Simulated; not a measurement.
The calculation used an electronic-structure code, DFT PBE, scalar-relativistic, plane waves, PAW. All cells share a 420 eV cutoff and Γ-centred k meshes spaced about 0.3 Å⁻¹ or finer (0.25 for metals, 2π included). No spin polarisation.

Relaxed forms of Be₃Se₄:

Cell 1.

```
CELL_PARAMETERS angstrom
7.08942 0.00000 0.00000
0.00000 6.76351 0.00000
0.00000 0.00000 6.37895
ATOMIC_POSITIONS crystal
Be 0.00000 0.14507 0.53998
Be 0.74760 0.32595 0.99548
Be 0.25240 0.32595 0.99548
Be 0.50000 0.85493 0.03998
Be 0.24760 0.67405 0.49549
Be 0.75240 0.67405 0.49549
Se 0.00000 0.84782 0.42058
Se 0.82640 0.37214 0.34818
Se 0.17360 0.37214 0.34818
Se 0.50000 0.15218 0.92058
Se 0.67360 0.62786 0.84818
Se 0.32640 0.62786 0.84818
Se 0.50000 0.80757 0.37211
Se 0.00000 0.19243 0.87211
```

Cell 2.

```
CELL_PARAMETERS angstrom
3.55758 0.00000 0.00000
0.00000 3.55758 0.00000
0.00000 0.00000 11.04686
ATOMIC_POSITIONS crystal
Be 0.00000 0.00000 0.00000
Be 0.50000 0.50000 0.24179
Be 0.50000 0.50000 0.75821
Se 0.50000 0.00000 0.88182
Se 0.00000 0.50000 0.11818
Se 0.50000 0.00000 0.35699
Se 0.00000 0.50000 0.64301
```

Question: How do gap and energy differ between these forms?

Answer: Gaps on the mesh: 1.13 eV for cell 1, none for cell 2. Lowest in energy is cell 1; cell 2 lies 56 meV/atom higher. The lowest form also has the widest gap. Counting Se atoms around Be (those within 1.25 times the shortest such distance or 1.15 times the sum of covalent radii): cell 1 (Pmn2_1, 21.8 Å³/atom) has Be 4 and Se–Se pairs (shortest 2.46 Å); cell 2 (P-4m2, 20.0 Å³/atom) has Be 4.

Gaps are read on each cell's k mesh and can be smaller between its points; Kohn–Sham gaps at this level usually fall short of measured ones, and a small gap can close altogether. Weakly bound directions are ill-defined at this level, which has no dispersion term (P-4m2), and this can change margins and order among such cells. With atoms moved at random, cell 1 and cell 2 came back. Some structure types and database cells were kept out of the candidates from the start, so a known form may be missing.

Wall time of the runs, where recorded: PBE cell relaxation (2 runs, 7 to 14 atoms), 96 s to 2 min each on one thread; PBE phonon run, 9.1 min on 3 threads. They ran on Intel Xeon 6975P-C (Granite Rapids). Launch command of the longest: `dft run input.yaml --threads 3 --pin off --max-ram 7680MiB --backend cpu --events-out ev --progress --plain --runs-dir out`. The times give a sense of scale, and aren't a controlled comparison. The hosts were shared with other jobs. The program was a development build.
